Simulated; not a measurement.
The calculation used DFT PBE, scalar-relativistic, plane waves, PAW. All cells share a 420 eV cutoff and Γ-centred k meshes spaced about 0.3 Å⁻¹ or finer (0.25 for metals, 2π included). No spin polarisation.

These are static total energies at zero pressure.

Compare these two cells of Ga7As, each relaxed at this level.

A. Space group Pm (No. 6), monoclinic, a = 4.433 Å, b = 5.042 Å, c = 7.448 Å, β = 90.4°. Ga on its first site has 2 Ga at 2.54 Å, 1 As at 2.56 Å, 2 Ga at 2.82 Å and 2 Ga at 3.01 Å; Ga on its second site has 1 Ga at 2.52 Å, 2 As at 2.60–2.64 Å, 2 Ga at 2.77 Å and 2 Ga at 3.11 Å; around Ga on its third site lie 3 Ga at 2.52–2.54 Å, 2 Ga at 2.82 Å and 2 Ga at 2.98 Å; Ga on its fourth site is surrounded by 3 Ga at 2.57–2.60 Å, 2 Ga at 2.82 Å and 2 Ga at 3.01 Å; As is surrounded by 3 Ga at 2.56–2.64 Å, 2 Ga at 2.80 Å and 2 Ga at 3.08 Å; 3 more sites not described.

B. Space group Fm-3m (No. 225), cubic, a = 8.497 Å. Ga on a site of symmetry m-3m is surrounded by 12 Ga at 3.00 Å; Ga on a site of symmetry mmm has 10 Ga at 3.00 Å and 2 As at 3.00 Å; As has 12 Ga at 3.00 Å.

Task: Which would you expect to be lower, and how large is the difference?

Result: A is lower, by 19 meV/atom. A has space group Pm (No. 6), 20.8 Å³/atom and no gap on its mesh; B has Ga and As ordered on fcc sites, space group Fm-3m (No. 225), 19.2 Å³/atom and no gap. Counting Ga atoms around As (those within 1.25 times the shortest such distance or 1.15 times the sum of covalent radii, 1.27 where that leaves under three; a plus sign parts nearer from farther groups; the shortest distance is added where it exceeds 1.18 times the sum of covalent radii), A has As 5+2 and B has As 12 from 3.0 Å. The lower one is the more open, so pressure narrows the difference. Both come from trial cells of a structure search.

The k mesh leaves some 4 meV/atom of noise in the energy of each metallic cell. With atoms moved at random, A ended within 5 meV/atom of its own energy, in a cell of lower symmetry. Other cells relaxed within their symmetry can be saddle points.

Time and hardware: of two of the runs behind this (PBE cell relaxation; inputs of 8 atoms), the shorter needed 49 s of wall time and the longer 52 s, on 1 to 4 threads of Arm Neoverse V2. Launch command of the longer: `dft run input.yaml --threads 4 --pin off --max-ram 10240MiB --backend cpu --events-out ev --progress --plain --runs-dir out`. The hosts were shared, so the times are rough. The program was a development build.
